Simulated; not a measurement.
Method: DFT PBE, scalar-relativistic, plane waves, PAW. All cells share a 420 eV cutoff and Γ-centred k meshes spaced at most about 0.3 Å⁻¹ (about 0.25 or finer for metals, 2π included). No spin polarisation.

Each guess is relaxed in cell and atoms at zero pressure, on a coarse mesh first where it starts far from rest and then on a converged one. The steps can't lower the symmetry of the start, but it can rise. Energies are static (0 K, no zero-point motion).

Two unrelaxed guesses for P₄O:

A.

```
P O
1.0
     0.00000    2.31870   11.67477
     1.65494    0.00000   11.67477
     1.65494    2.31870    0.00000
P O
4 1
Cartesian
  1.6549 2.3187 9.3482
  1.6549 2.3187 18.6852
  1.6549 2.3187 4.6643
  1.6549 2.3187 14.0013
  0.0000 0.0000 0.0000
```

B.

```
P O
1.0
     3.49837   -3.67353    0.00000
     3.49837    3.67353    0.00000
     0.00000    0.00000    3.14143
P O
4 1
Direct
  0.81060 0.18940 0.50000
  0.18940 0.81060 0.50000
  0.28520 0.28520 0.00000
  0.71480 0.71480 0.00000
  0.00000 0.00000 0.00000
```

**Question.** Do they relax into the same structure? If not, which is lower?

**Answer.** No. B ends lower, by 206 meV/atom. A: Fmmm at 17.9 Å³/atom → Fmmm at 16.8 Å³/atom; B: Cmmm at 16.1 Å³/atom → Cmmm at 18.5 Å³/atom. Counting P atoms around O (those within 1.25 times the shortest such distance or 1.15 times the sum of covalent radii, 1.27 where that leaves under three; the shortest distance is added where it exceeds 1.18 times the sum of covalent radii), the end of A and the end of B both have O 4 from 2.2 Å. The end of A holds P–P chains (shortest 2.18 Å); the end of B holds P–P pairs (shortest 2.19 Å). End of A. Conventional cell: a = 3.100 Å, b = 5.591 Å, c = 19.403 Å. Around P on its first site lie 2 O at 2.17 Å and 2 P at 2.18 Å; P on its second site is surrounded by 2 P at 2.18 Å; O is surrounded by 4 P at 2.17 Å. End of B. Conventional cell: a = 6.123 Å, b = 9.625 Å, c = 3.146 Å. Around P on a site of symmetry 2mm lie 2 O at 2.15 Å and 4 P at 2.49 Å; around P on a site of symmetry m2m lie 1 P at 2.19 Å and 4 P at 2.49 Å; O is surrounded by 4 P at 2.15 Å.

Ends held by symmetry can be saddle points. Even the lowest of the cells shown lies +0.28 eV/atom against the elements. No dispersion correction is applied, so the spacing and binding between layers, chains or molecules are poorly described (Cmmm, Fmmm), and this can change margins and order among such cells. Some types were kept out of the candidates beforehand, so the set may lack a known form.
